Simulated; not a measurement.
**VN: reading a single point**

```yaml
crystal:
  lattice:
    - [0.00000, 2.08830, 2.08830]
    - [2.08830, 0.00000, 2.08830]
    - [2.08830, 2.08830, 0.00000]
  atoms:
    - { symbol: V, position: [0.00000, 0.00000, 0.00000] }
    - { symbol: N, position: [0.50000, 0.50000, 0.50000] }
```

Single point with r2SCAN, with U_eff = 2.71 eV on V d (all-electron-ortho-atomic projectors), collinear spin. Cutoff 500 eV, PAW datasets, 10×10×10 Γ-centred k mesh, gaussian filling (width 0.0665 eV).

Magnetic state (reached from a saved solution, and it need not be the lowest): V1 up.

How is the charge shared?

Bader charges in e: V +1.75, N -1.75. In the mean V gives up most and N takes most.

Metal or insulator?

It is a metal, with about 0.21 states/eV a cell as the mean within 0.25 eV of the Fermi level, mostly V d (64 %) and N p (34 %).

Describe some of the short contacts.

V–N at 2.09 Å: least valence density 0.53 e/Å³ and ELF 0.14 there. Both are smooth PAW fields, read partly inside the augmentation spheres.

Are the atoms at rest?

The forces vanish by the symmetry of the sites.

Origin: a known structure type with other elements, at an estimated volume, so it need not be a known compound. Caveats: another magnetic order, which this cell may not hold, can open a gap; atoms or cell far from equilibrium.

Cost: the run behind this (2 atoms in its input) took 1.9 min on one thread (processor not recorded). The program was a development build.
